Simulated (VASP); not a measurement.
# CsH (I4/mmm) in VASP: settings compared, part 2 of 2

VASP 6.6.1. Earlier steps stand in the parts before.

### 3 Single point, PBE (uniaxial_x strain +4.5%)

The input, INCAR:

```
  ALGO = Normal
  EDIFF = 1E-6
  ENCUT = 520
  GGA = PE
  ISIF = 2
  ISMEAR = -1
  LASPH = T
  LCHARG = F
  LREAL = F
  LWAVE = F
  NBANDS = 12
  NELM = 60
  PREC = Accurate
  SIGMA = 0.02
```

The input, KPOINTS:

```
k-points
0
Gamma
  8 8 8
```

The input, POSCAR:

```
CsH
1.0
    0.0000000000      3.1892664561      3.1892664561
    3.3334212999      0.0000000000      3.1892664561
    3.3334212999      3.1892664561      0.0000000000
Cs H
1 1
Direct
    0.0000000000      0.0000000000      0.0000000000
    0.5000000000      0.5000000000      0.5000000000
```

Potentials or basis: VASP PAW PBE potentials, release 64 (Cs_sv, H).

Launch:

```
$ cat potpaw_PBE.64/Cs_sv/POTCAR potpaw_PBE.64/H/POTCAR > POTCAR
$ mpirun -np 1 vasp_std > vasp.out
```

OUTCAR:

```text
EDIFF = 1E-6
   ENCUT = 520
   GGA = PE
   ISIF = 2
   ISMEAR = -1
   LASPH = T
   LREAL = F
   NELM = 60
   PREC = Accurate

 ion  position               nearest neighbor table
   1  0.000  0.000  0.000-
   2  0.500  0.500  0.500-

  LATTYP: Found a body centered tetragonal cell.
 ALAT       =     4.5103038762
 C/A-ratio  =     1.4781360154

  Lattice vectors:

 A1 = (   3.3334212999,   0.0000000000,   3.1892664561)
 A2 = (   3.3334212999,   0.0000000000,  -3.1892664561)
 A3 = (  -3.3334212999,   3.1892664561,   0.0000000000)

Analysis of symmetry for initial positions (statically):
=====================================================================
 Subroutine PRICEL returns:
 Original cell was already a primitive cell.

 Routine SETGRP: Setting up the symmetry group for a
 body centered tetragonal supercell.

 Subroutine GETGRP returns: Found 16 space group operations
 (whereof 16 operations were pure point group operations)
 out of a pool of 16 trial point group operations.

The static configuration has the point symmetry D_4h.

Analysis of symmetry for dynamics (positions and initial velocities):
=====================================================================
 Subroutine PRICEL returns:
 Original cell was already a primitive cell.

 Routine SETGRP: Setting up the symmetry group for a
 body centered tetragonal supercell.

 Subroutine GETGRP returns: Found 16 space group operations
 (whereof 16 operations were pure point group operations)
 out of a pool of 16 trial point group operations.

The dynamic configuration has the point symmetry D_4h.

 Subroutine INISYM returns: Found 16 space group operations
 (whereof 16 operations are pure point group operations),
 and found     1 'primitive' translations

----------------------------------------------------------------------------------------

                                     Primitive cell

  volume of cell :      67.8113

  direct lattice vectors                    reciprocal lattice vectors
     0.000000000  3.189266456  3.189266456    -0.149996042  0.156775863  0.156775863
     3.333421300  0.000000000  3.189266456     0.149996042 -0.156775863  0.156775863
     3.333421300  3.189266456  0.000000000     0.149996042  0.156775863 -0.156775863

  length of vectors
     4.510303876  4.613362991  4.613362991     0.267686673  0.267686673  0.267686673

  position of ions in fractional coordinates (direct lattice)
     0.000000000  0.000000000  0.000000000
     0.500000000  0.500000000  0.500000000

  ion indices of the primitive-cell ions
   primitive index   ion index
                 1           1
                 2           2

----------------------------------------------------------------------------------------

 KPOINTS: k-points

Automatic generation of k-mesh.
 Grid dimensions read from file:
 generate k-points for:    8    8    8

 Generating k-lattice:

  Cartesian coordinates                     Fractional coordinates (reciprocal lattice)
[... 22 lines left out ...]
  0.125000  0.125000  0.000000      4.000000
[... 16 lines left out ...]
  0.250000  0.125000  0.125000      4.000000
  0.375000  0.125000  0.125000      8.000000
 [... further k-points ...]
   k-points           NKPTS =     59   k-points in BZ     NKDIM =     59   number of bands    NBANDS=     12
   number of dos      NEDOS =    301   number of ions     NIONS =      2
   total plane-waves  NPLWV =  46656
   dimension x,y,z NGX =    36 NGY =   36 NGZ =   36
   dimension x,y,z NGXF=    72 NGYF=   72 NGZF=   72
   ions per type =               1   1
   NGX,Y,Z   is equivalent  to a cutoff of  13.27, 12.97, 12.97 a.u.
   NGXF,Y,Z  is equivalent  to a cutoff of  26.54, 25.95, 25.95 a.u.
 SYSTEM =  unknown system
   PREC   = accura    normal or accurate (medium, high low for compatibility)
   ISTART =      0    job   : 0-new  1-cont  2-samecut
   ICHARG =      2    charge: 1-file 2-atom 10-const
   ISPIN  =      1    spin polarized calculation?
   LNONCOLLINEAR =      F non collinear calculations
   LSORBIT =      F    spin-orbit coupling
   LASPH  =      T    aspherical Exc in radial PAW
   ENCUT  =  520.0 eV  38.22 Ry    6.18 a.u.   8.39  8.58  8.58*2*pi/ulx,y,z
   NELM   =     60;   NELMIN=  2; NELMDL= -5     # of ELM steps
   EDIFF  = 0.1E-05   stopping-criterion for ELM
   LREAL  =      F    real-space projection
   EDIFFG = 0.1E-04   stopping-criterion for IOM
   NSW    =      0    number of steps for IOM
   IBRION =     -1    ionic relax: 0-MD 1-quasi-New 2-CG
   NFREE  =      0    steps in history (QN), initial steepest desc. (CG)
   ISIF   =      2    stress and relaxation
   ISYM   =      2    0-nonsym 1-usesym 2-fastsym
   POTIM  = 0.5000    time-step for ionic-motion
   TEBEG  =    0.0;   TEEND  =   0.0 temperature during run
   PSTRESS=    0.0 pullay stress
   NELECT =      10.0000    total number of electrons
   NUPDOWN=      -1.0000    fix difference up-down
   EMIN   =  10.00;   EMAX   =-10.00  energy-range for DOS
   EFERMI =   0.00;   METHOD = LEGACY
   ISMEAR =    -1;   SIGMA  =   0.02  broadening in eV -4-tet -1-fermi 0-gaus
   EFERMI_NEDOS =   21; number of points for ismear=-14 and -15
   IALGO  =     38    algorithm
   IMIX   =      4    mixing-type and parameters
     AMIX     =   0.40;   BMIX     =  1.00
     AMIX_MAG =   1.60;   BMIX_MAG =  1.00
  volume/ion in A,a.u.               =      33.91       228.81
  Fermi-wavevector in a.u.,A,eV,Ry     =   0.864917  1.634455 10.178256  0.748081
  Thomas-Fermi vector in A             =   1.983084
   LORBIT       =      0    0 simple, 1 ext, 2 COOP (PROOUT), +10 PAW based schemes
   GGA     = PE    functional components
   LHFCALC =     F    Hartree Fock is set to
   AEXX    =    0.0000 exact exchange contribution
   IVDW    =     0    specifies the selected vdW correction
   LEPSILON=     F    determine dielectric tensor
   LRPA    =     F    only Hartree local field effects (RPA)
 non-spin polarized calculation
  energy-cutoff  :      520.00
  volume of cell :       67.81
 maximum number of plane-waves:      1857
 NGX is ok and might be reduce to    36
   NGX = 17   NGY = 17   NGZ = 17

 number of electron      10.0000001 magnetization

 Free energy of the ion-electron system (eV)
  ---------------------------------------------------
  ext. energy  EPLUGINS =         0.00000000
  ---------------------------------------------------
  free energy    TOTEN  =        -4.54700912 eV

  energy without entropy =       -4.54700912  energy(sigma->0) =       -4.54700912

 E-fermi :   0.2925     XC(G=0):  -7.0400

 val. band max:       -0.0884682871   @ k =   0.5000   0.0000   0.0000
 cond. band min:       2.2644125073   @ k =   0.5000   0.0000   0.0000
 fundamental gap:      2.3528807944
 Fermi energy:         0.2924955548

 k-point     1 :       0.0000    0.0000    0.0000
  band No.  band energies     occupation
      1     -21.5194      2.00000
      2      -8.0572      2.00000
      3      -8.0092      2.00000
      4      -8.0092      2.00000
      5      -1.7040      2.00000
      6       4.9976      0.00000
      7       5.2029      0.00000
      8       5.2029      0.00000
      9       5.4797      0.00000
     10       6.7254      0.00000
     11       7.0332      0.00000
     12       8.8869      0.00000
[... 331 lines left out ...]
 k-point    24 :       0.3750    0.1250    0.1250
  band No.  band energies     occupation
      1     -21.4730      2.00000
      2      -8.5146      2.00000
      3      -8.1883      2.00000
      4      -8.0406      2.00000
      5      -0.6489      2.00000
      6       3.3438      0.00000
      7       4.3642      0.00000
      8       5.3286      0.00000
      9       6.2931      0.00000
     10       6.3554      0.00000
     11       7.6876      0.00000
     12      10.5375      0.00000

 [... further k-points ...]

------------------------ aborting loop because EDIFF is reached ----------------------------------------

  FORCE on cell =-STRESS in cart. coord.  units (eV):
  Direction    XX          YY          ZZ          XY          YZ          ZX
  --------------------------------------------------------------------------------------
  -------------------------------------------------------------------------------------
  Total       -0.2379362      0.0507050      0.0507050      0.0000000      0.0000000     -0.0000000
  in kB       -5.6217212      1.1980078      1.1980078      0.0000000      0.0000000     -0.0000000
  external PRESSURE =      -1.0752352 kB  Pullay stress =       0.0000000 kB

 VOLUME and BASIS-vectors are now :
 -----------------------------------------------------------------------------
  energy-cutoff  :      520.00
  volume of cell :       67.81
      direct lattice vectors                 reciprocal lattice vectors
     0.000000000  3.189266456  3.189266456    -0.149996042  0.156775863  0.156775863
     3.333421300  0.000000000  3.189266456     0.149996042 -0.156775863  0.156775863
     3.333421300  3.189266456  0.000000000     0.149996042  0.156775863 -0.156775863

 POSITION                                       TOTAL-FORCE (eV/Angst)
 -----------------------------------------------------------------------------------
      0.00000      0.00000      0.00000         0.000000     -0.000000      0.000000
      3.33342      3.18927      3.18927         0.000000      0.000000     -0.000000
 -----------------------------------------------------------------------------------
    total drift:                               -0.000000      0.000000      0.000000

  FREE ENERGIE OF THE ION-ELECTRON SYSTEM (eV)
  ---------------------------------------------------
  free  energy   TOTEN  =        -4.5470091200 eV

  energy  without entropy=       -4.5470091199  energy(sigma->0) =       -4.54700912
```

Wall time 36 s (1 thread of Intel Xeon Platinum 8259CL at 2.50GHz (Skylake/Cascade Lake), shared host); peak memory 0.22 GiB.

What came out:

```yaml
Free_energy: -4.5470 eV
Pressure: -0.1 GPa
Band_gap_on_the_k_mesh: 2.35 eV, direct
```

Stress tensor (GPa, compression positive):
```
-0.56  0.00  0.00
 0.00  0.12  0.00
 0.00  0.00  0.12
```

Caveat: spin-orbit coupling is left out, which moves the levels of the heavy elements. A k mesh can miss the band edges.

### 4 Single point, r2SCAN (biaxial_xy strain +2.6%)

The input, POSCAR:

```
CsH
1.0
    0.0000000000      3.2709116774      3.1892664561
    3.2709116774      0.0000000000      3.1892664561
    3.2709116774      3.2709116774      0.0000000000
Cs H
1 1
Direct
    0.0000000000      0.0000000000      0.0000000000
    0.5000000000      0.5000000000      0.5000000000
```

The input, INCAR.step1:

```
SYSTEM = CsH
ALGO = Normal ; EDIFF = 1E-4
ENCUT = 520 ; GGA = PE
ISMEAR = 0 ; LASPH = .TRUE.
LCHARG = .FALSE. ; LREAL = .FALSE.
LWAVE = .TRUE. ; NBANDS = 12
NELM = 100 ; PREC = Accurate
SIGMA = 0.01
```

The input, INCAR.step2:

```
SYSTEM = CsH
ALGO = Normal ; EDIFF = 1E-6
ENCUT = 520 ; ISIF = 2
ISMEAR = 0 ; ISTART = 1
LASPH = .TRUE. ; LCHARG = .TRUE.
LELF = .TRUE. ; LMIXTAU = .TRUE.
LREAL = .FALSE. ; LVHAR = .TRUE.
LWAVE = .FALSE. ; METAGGA = R2SCAN
NBANDS = 12 ; NELM = 100
PREC = Accurate ; SIGMA = 0.01
```

The input, KPOINTS:

```
k-points
0
G
  8 8 8
  0 0 0
```

Potentials or basis: VASP PAW PBE potentials, release 64 (Cs_sv, H).

Launch:

```
$ cat potpaw_PBE.64/Cs_sv/POTCAR potpaw_PBE.64/H/POTCAR > POTCAR
$ cp INCAR.step1 INCAR
$ mpirun -np 1 vasp_std > vasp.out
$ cp INCAR.step2 INCAR
$ mpirun -np 1 vasp_std > vasp.out
```

OUTCAR:

```text
SYSTEM = CsH
   EDIFF = 1E-6
   ENCUT = 520
   ISIF = 2
   ISMEAR = 0
   ISTART = 1
   LASPH = .TRUE.
   LREAL = .FALSE.
   METAGGA = R2SCAN
   NELM = 100
   PREC = Accurate

 ion  position               nearest neighbor table
   1  0.000  0.000  0.000-
   2  0.500  0.500  0.500-

  LATTYP: Found a body centered tetragonal cell.
 ALAT       =     4.6257676555
 C/A-ratio  =     1.3789133798

  Lattice vectors:

[... 546 lines left out ...]

 [... further k-points ...]

------------------------ aborting loop because EDIFF is reached ----------------------------------------

  FORCE on cell =-STRESS in cart. coord.  units (eV):
  Direction    XX          YY          ZZ          XY          YZ          ZX
  --------------------------------------------------------------------------------------
  -------------------------------------------------------------------------------------
  Total       -0.2425424     -0.2425424     -0.0369335      0.0000000      0.0000000     -0.0000000
  in kB       -5.6942925     -5.6942925     -0.8671074      0.0000000      0.0000000     -0.0000000
  external PRESSURE =      -4.0852308 kB  Pullay stress =       0.0000000 kB

 VOLUME and BASIS-vectors are now :
 -----------------------------------------------------------------------------
  energy-cutoff  :      520.00
  volume of cell :       68.24
      direct lattice vectors                 reciprocal lattice vectors
     0.000000000  3.270911677  3.189266456    -0.152862581  0.152862581  0.156775863
     3.270911677  0.000000000  3.189266456     0.152862581 -0.152862581  0.156775863
     3.270911677  3.270911677  0.000000000     0.152862581  0.152862581 -0.156775863

 POSITION                                       TOTAL-FORCE (eV/Angst)
 -----------------------------------------------------------------------------------
      0.00000      0.00000      0.00000         0.000000      0.000000     -0.000000
      3.27091      3.27091      3.18927         0.000000      0.000000      0.000000
 -----------------------------------------------------------------------------------
    total drift:                               -0.000000      0.000000      0.000000

  FREE ENERGIE OF THE ION-ELECTRON SYSTEM (eV)
  ---------------------------------------------------
  free  energy   TOTEN  =       -28.9834255204 eV

  energy  without entropy=      -28.9834255204  energy(sigma->0) =      -28.98342552
```

OSZICAR.step1:

```text
N       E                     dE             d eps       ncg     rms          rms(c)
DAV:   1     0.449627196238E+02    0.44963E+02   -0.40626E+03  1416   0.683E+02
DAV:   2    -0.168394507502E+01   -0.46647E+02   -0.43951E+02  1884   0.112E+02
DAV:   3    -0.534901167658E+01   -0.36651E+01   -0.36587E+01  1764   0.342E+01
DAV:   4    -0.538068187847E+01   -0.31670E-01   -0.31668E-01  1692   0.363E+00
DAV:   5    -0.538080937112E+01   -0.12749E-03   -0.12749E-03  1800   0.236E-01    0.376E+00
DAV:   6    -0.466568985835E+01    0.71512E+00   -0.57778E-01  1668   0.277E+00    0.156E+00
DAV:   7    -0.452586537816E+01    0.13982E+00   -0.64950E-01  1608   0.264E+00    0.686E-01
DAV:   8    -0.456006477775E+01   -0.34199E-01   -0.84302E-02  1604   0.113E+00    0.481E-01
DAV:   9    -0.454901315078E+01    0.11052E-01   -0.21495E-02  1648   0.590E-01    0.412E-02
DAV:  10    -0.454936642269E+01   -0.35327E-03   -0.32355E-03  1556   0.211E-01    0.304E-02
DAV:  11    -0.454950947201E+01   -0.14305E-03   -0.41709E-04  1600   0.896E-02    0.315E-02
DAV:  12    -0.454947472518E+01    0.34747E-04   -0.11557E-04  1568   0.491E-02
   1 F= -.45494747E+01 E0= -.45494747E+01  d E =-.157403E-83
```

Wall time 2.3 min (1 thread of Intel Xeon Platinum 8259CL at 2.50GHz (Skylake/Cascade Lake), shared host); peak memory 0.24 GiB.

Results:

```yaml
Free_energy: -28.9834 eV
Pressure: -0.4 GPa
Band_gap_on_the_k_mesh: 2.71 eV, direct
```

Caveat: the PAW data sets were made with another functional, which shifts forces and pressure a little; spin-orbit coupling is left out, which moves the levels of the heavy elements.

### 5 Overview

| level | cell | smearing | gap on the mesh (eV) | pressure (GPa) |
| --- | --- | --- | --- | --- |
| r2SCAN | uniaxial_z strain +1.8% | gaussian 0.01 eV | 2.68 | -0.1 |
| PBE | uniaxial_x strain +4.5% | fermi-dirac 0.02 eV | 2.35 | -0.1 |
| r2SCAN | biaxial_xy strain +2.6% | gaussian 0.01 eV | 2.71 | -0.4 |

Alike in all rows: task single point; potentials or basis VASP PAW PBE potentials, release 64 (Cs_sv, H); no spin polarisation; k mesh 8 × 8 × 8; cutoff (eV) 520.

Caveats: spin-orbit coupling is left out, which moves the levels of the heavy elements; the PAW data sets were made with another functional, which shifts forces and pressure a little (some runs).

Total energies depend on the potentials used, so only differences within one code and one set of settings carry meaning.
